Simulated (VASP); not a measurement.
# ScSi (Fm-3m) in VASP: further runs, part 2 of 2

VASP 6.6.1.

## (8) Elastic constants, r2SCAN

File POSCAR:

```
ScSi
1.0
    0.0000000000      2.5074338200      2.5074338200
    2.5074338200      0.0000000000      2.5074338200
    2.5074338200      2.5074338200      0.0000000000
Sc Si
1 1
Direct
    0.0000000000      0.0000000000      0.0000000000
    0.5000000000      0.5000000000      0.5000000000
```

File INCAR.step1:

```
PREC = Accurate
ENCUT = 600
EDIFF = 1E-8
ISMEAR = 0
SIGMA = 0.05
LREAL = False
LASPH = True
NELM = 100
ALGO = Normal
ISIF = 3
LWAVE = False
LCHARG = False
METAGGA = R2SCAN
LMIXTAU = True
IBRION = 2
NSW = 40
EDIFFG = -0.002
```

File INCAR.step2:

```
PREC = Accurate
ENCUT = 600
EDIFF = 1E-8
ISMEAR = 0
SIGMA = 0.05
LREAL = False
LASPH = True
NELM = 100
ALGO = Normal
ISIF = 3
LWAVE = False
LCHARG = False
METAGGA = R2SCAN
LMIXTAU = True
IBRION = 6
NFREE = 2
POTIM = 0.015
NSW = 1
```

File KPOINTS:

```
regular mesh
0
Gamma
  7 7 7
```

Potentials or basis: VASP PAW PBE potentials, release 64 (Sc_sv, Si).

On the command line:

```sh
> cat potpaw_PBE.64/Sc_sv/POTCAR potpaw_PBE.64/Si/POTCAR > POTCAR
> cp INCAR.step1 INCAR
> mpirun -np 1 vasp_std > vasp.out
> cp CONTCAR POSCAR
> cp INCAR.step2 INCAR
> mpirun -np 1 vasp_std > vasp.out
```

OUTCAR:

```text
PREC = Accurate
   ENCUT = 600
   EDIFF = 1E-8
   ISMEAR = 0
   LREAL = False
   LASPH = True
   NELM = 100
   ISIF = 3
   METAGGA = R2SCAN
   IBRION = 6
   NFREE = 2
   POTIM = 0.015
   NSW = 1

 ion  position               nearest neighbor table
   1  0.000  0.000  0.000-   2 2.74   2 2.74   2 2.74   2 2.74   2 2.74   2 2.74
   2  0.500  0.500  0.500-   1 2.74   1 2.74   1 2.74   1 2.74   1 2.74   1 2.74

  LATTYP: Found a face centered cubic cell.
 ALAT       =     5.4795223707

  Lattice vectors:

 A1 = (   0.0000000000,   2.7397611854,   2.7397611854)
 A2 = (   2.7397611854,   0.0000000000,   2.7397611854)
 A3 = (   2.7397611854,   2.7397611854,   0.0000000000)

Analysis of symmetry for initial positions (statically):
=====================================================================
 Subroutine PRICEL returns:
 Original cell was already a primitive cell.

 Routine SETGRP: Setting up the symmetry group for a
 face centered cubic supercell.

 Subroutine GETGRP returns: Found 48 space group operations
 (whereof 48 operations were pure point group operations)
 out of a pool of 48 trial point group operations.

The static configuration has the point symmetry O_h .

Analysis of symmetry for dynamics (positions and initial velocities):
=====================================================================
 Subroutine PRICEL returns:
 Original cell was already a primitive cell.

 Routine SETGRP: Setting up the symmetry group for a
 face centered cubic supercell.

 Subroutine GETGRP returns: Found 48 space group operations
 (whereof 48 operations were pure point group operations)
 out of a pool of 48 trial point group operations.

The dynamic configuration has the point symmetry O_h .

 Subroutine INISYM returns: Found 48 space group operations
 (whereof 48 operations are pure point group operations),
 and found     1 'primitive' translations

----------------------------------------------------------------------------------------

                                     Primitive cell

  volume of cell :      41.1309

  direct lattice vectors                    reciprocal lattice vectors
     0.000000000  2.739761185  2.739761185    -0.182497658  0.182497658  0.182497658
     2.739761185  0.000000000  2.739761185     0.182497658 -0.182497658  0.182497658
     2.739761185  2.739761185  0.000000000     0.182497658  0.182497658 -0.182497658

  length of vectors
     3.874607426  3.874607426  3.874607426     0.316095216  0.316095216  0.316095216

  position of ions in fractional coordinates (direct lattice)
     0.000000000  0.000000000  0.000000000
     0.500000000  0.500000000  0.500000000

  ion indices of the primitive-cell ions
   primitive index   ion index
                 1           1
                 2           2

----------------------------------------------------------------------------------------
[... 302 lines left out ...]
  ext. energy  EPLUGINS =         0.00000000
  ---------------------------------------------------
  free energy    TOTEN  =       -20.93573909 eV

  energy without entropy =      -20.93258410  energy(sigma->0) =      -20.93416159

 E-fermi :   4.5531     XC(G=0): -10.6938

 val. band max:        4.5420080454   @ k =   0.0000   0.2857   0.1429
 cond. band min:       4.5615623302   @ k =   0.2857   0.0000   0.0000
 fundamental gap:      0.0195542848
 Fermi energy:         4.5531055477

 k-point     1 :       0.0000    0.0000    0.0000
  band No.  band energies     occupation
      1     -46.2405      2.00000
      2     -23.8888      2.00000
      3     -23.8887      2.00000
      4     -23.8887      2.00000
      5      -4.5893      2.00000
      6       6.3924      0.00000
      7       6.3924      0.00000
      8       6.3946      0.00000
      9       6.6256      0.00000
     10       6.6305      0.00000
     11       7.5922      0.00000
[... 309 lines left out ...]
 k-point    24 :       0.0000   -0.4286    0.1429
  band No.  band energies     occupation
      1     -46.2325      2.00000
      2     -23.9747      2.00000
      3     -23.9118      2.00000
      4     -23.9023      2.00000
      5      -2.0387      2.00000
      6       1.0853      2.00000
      7       3.6090      2.00000
      8       4.0450      2.00000
      9       8.0415      0.00000
     10       8.1134      0.00000
     11       8.4996      0.00000

 [... further k-points ...]

------------------------ aborting loop because EDIFF is reached ----------------------------------------

  FORCE on cell =-STRESS in cart. coord.  units (eV):
  Direction    XX          YY          ZZ          XY          YZ          ZX
  --------------------------------------------------------------------------------------
  -------------------------------------------------------------------------------------
  Total        0.0158268      0.0087577      0.0087577     -0.0000000     -0.0000000      0.0000000
  in kB        0.6165017      0.3411409      0.3411409     -0.0000000     -0.0000000      0.0000000
  external PRESSURE =       0.4329278 kB  Pullay stress =       0.0000000 kB
[... 17 lines left out ...]
  FREE ENERGIE OF THE ION-ELECTRON SYSTEM (eV)
  ---------------------------------------------------
  free  energy   TOTEN  =       -20.9357390896 eV

  energy  without entropy=      -20.9325840951  energy(sigma->0) =      -20.93416159

 INTERNAL STRAIN TENSORS FROM STRAINED CELLS
 ============================================

 INTERNAL STRAIN TENSOR FOR ION    1 for displacements in x,y,z  (eV/Angst):
          X           Y           Z          XY          YZ          ZX
  --------------------------------------------------------------------------------
  x     0.00000     0.00000     0.00000     0.00000    -0.00000    -0.00000
  y    -0.00000     0.00000    -0.00000    -0.00000    -0.00000     0.00000
  z    -0.00000     0.00000     0.00000     0.00000    -0.00000    -0.00000

 INTERNAL STRAIN TENSORS FROM DISPLACED ATOMS
 ============================================

 INTERNAL STRAIN TENSOR FOR ION    1 for displacements in x,y,z  (eV/Angst):
          X           Y           Z          XY          YZ          ZX
  --------------------------------------------------------------------------------
  x     0.00000     0.00000     0.00000     0.00000     0.00000     0.00000
  y     0.00000     0.00000     0.00000     0.00000     0.00000     0.00000
  z     0.00000     0.00000     0.00000     0.00000     0.00000     0.00000

 INTERNAL STRAIN TENSOR FOR ION    2 for displacements in x,y,z  (eV/Angst):
          X           Y           Z          XY          YZ          ZX
  --------------------------------------------------------------------------------
  x     0.00000     0.00000     0.00000     0.00000     0.00000     0.00000
  y     0.00000     0.00000     0.00000     0.00000     0.00000     0.00000
  z     0.00000     0.00000     0.00000     0.00000     0.00000     0.00000

 Eigenvectors and eigenvalues of the dynamical matrix
 ----------------------------------------------------

   1 f  =   10.084982 THz    63.365810 2PiTHz  336.398784 cm-1    41.708115 meV
             X         Y         Z           dx          dy          dz
      0.000000  0.000000  0.000000    -0.620769    0.000000   -0.000000
      2.739761  2.739761  2.739761     0.783994    0.000000   -0.000000
[... 21 lines left out ...]
   6 f/i=    0.008742 THz     0.054927 2PiTHz    0.291599 cm-1     0.036154 meV
             X         Y         Z           dx          dy          dz
      0.000000  0.000000  0.000000     0.000000   -0.281908   -0.731556
      2.739761  2.739761  2.739761     0.000000   -0.223215   -0.579248

--------------------------------------------------------------------------------------------------------

 ELASTIC MODULI CONTR FROM IONIC RELAXATION (kBar)
 Direction    XX          YY          ZZ          XY          YZ          ZX
 --------------------------------------------------------------------------------
 XX           0.0000      0.0000      0.0000      0.0000      0.0000      0.0000
 YY           0.0000      0.0000      0.0000      0.0000      0.0000      0.0000
 ZZ           0.0000      0.0000      0.0000      0.0000      0.0000      0.0000
 XY           0.0000      0.0000      0.0000      0.0000      0.0000      0.0000
 YZ           0.0000      0.0000      0.0000      0.0000      0.0000      0.0000
 ZX           0.0000      0.0000      0.0000      0.0000      0.0000      0.0000
 --------------------------------------------------------------------------------

 TOTAL ELASTIC MODULI (kBar)
 Direction    XX          YY          ZZ          XY          YZ          ZX
 --------------------------------------------------------------------------------
 XX        1933.2030    220.9194    220.9194     -0.0000      0.0000      0.0000
 YY         220.9194   1933.2030    220.9194     -0.0000     -0.0000     -0.0000
 ZZ         220.9194    220.9194   1933.2030     -0.0000     -0.0000     -0.0000
 XY          -0.0000     -0.0000     -0.0000    -42.8004     -0.0000      0.0000
 YZ           0.0000     -0.0000     -0.0000     -0.0000    -42.8004      0.0000
 ZX           0.0000     -0.0000     -0.0000      0.0000      0.0000    -42.8004
 --------------------------------------------------------------------------------
```

It took 31 min on 1 thread of AMD EPYC 9R45 (Zen 5), shared host; peak memory 0.24 GiB.

What came out:

| Item | Value |
| --- | --- |
| Relaxed volume | 20.57 Å³/atom |
| Relaxed cell | a = 3.875 Å, b = 3.875 Å, c = 3.875 Å, α = 60.00°, β = 60.00°, γ = 60.00° |
| Space group after relaxing (to 0.05 Å) | Fm-3m (No. 225) |
| Elastic constants C11, C12, C44 | 193, 22, -4 GPa |
| Voigt bulk modulus | 79 GPa |
| Highest phonon frequency at Γ, LO-TO splitting left out | 336 cm⁻¹ |

The path:
| step | energy change (eV) | largest force (eV/Å) | pressure (GPa) | volume (Å³) |
| --- | --- | --- | --- | --- |
| 1 | 0.0000 | 0.0000 | 33.08 | 31.53 |
| 2 | -0.5396 | 0.0000 | -9.82 | 48.83 |
| 3 | -0.8103 | 0.0000 | -0.05 | 41.16 |
| 4 | -0.8101 | 0.0000 | 0.36 | 40.95 |
| 5 | -0.8101 | 0.0000 | 0.35 | 40.95 |
| 6 | -0.8102 | 0.0000 | 0.33 | 40.96 |
| 7 | -0.8102 | 0.0000 | 0.33 | 40.96 |
| 8 | -0.8102 | 0.0000 | 0.33 | 40.96 |
| 9 | -0.8102 | 0.0000 | 0.33 | 40.96 |
| 10 | -0.8102 | 0.0000 | 0.33 | 40.96 |
| 11 | -0.8102 | 0.0000 | 0.32 | 40.97 |
| 12 | -0.8102 | 0.0000 | 0.32 | 40.97 |
| 13 | -0.8102 | 0.0000 | 0.30 | 40.98 |
| 14 | -0.8102 | 0.0000 | 0.27 | 40.99 |
| 15 | -0.8103 | 0.0000 | 0.20 | 41.03 |
| 16 | -0.8103 | 0.0000 | 0.07 | 41.09 |
| 17 | -0.8103 | 0.0000 | -0.17 | 41.22 |
| 18 | -0.8103 | 0.0000 | 0.01 | 41.13 |

Final structure:
```xyz
2
Lattice="0.0000 2.7398 2.7398 2.7398 0.0000 2.7398 2.7398 2.7398 0.0000" Properties=species:S:1:pos:R:3 pbc="T T T"
Sc    0.0000    0.0000    0.0000
Si    2.7398    2.7398    2.7398
```

Phonon frequencies in cm⁻¹ (negative: imaginary):
```
              q point        frequencies
(0.000, 0.000, 0.000)  0 0 0 336 336 336
```

Elastic tensor in Voigt notation (GPa, in the Cartesian axes of the cell as first typed):
```
193  22  22   0   0   0
 22 193  22   0   0   0
 22  22 193   0   0   0
  0   0   0  -4   0   0
  0   0   0   0  -4   0
  0   0   0   0   0  -4
```

Clamped-ion elastic tensor (GPa):
```
193  22  22   0   0   0
 22 193  22   0   0   0
 22  22 193   0   0   0
  0   0   0  -4   0   0
  0   0   0   0  -4   0
  0   0   0   0   0  -4
```

Caveat: the volume moved by over 15 % at a fixed basis, so the end points are rough; the elastic tensor has a negative eigenvalue, so either the cell is unstable as it stands or the mesh is too thin; the PAW data sets were made with another functional, which shifts forces and pressure a little.

## (9) Equation of state, r2SCAN

Potentials or basis: VASP PAW PBE potentials, release 64 (Sc_sv, Si).

This step only gathers the single runs of the series.

What came out:

| Item | Value |
| --- | --- |
| Equilibrium volume | outside the volumes run |

Energy against volume, from the lowest point:
| volume (Å³/atom) | energy (meV/atom) |
| --- | --- |
| 14.819 | 384.59 |
| 15.134 | 301.64 |
| 15.450 | 227.08 |
| 15.765 | 160.25 |
| 16.080 | 100.53 |
| 16.395 | 47.32 |
| 16.711 | 0.00 |

Caveat: the PAW data sets were made with another functional, which shifts forces and pressure a little.
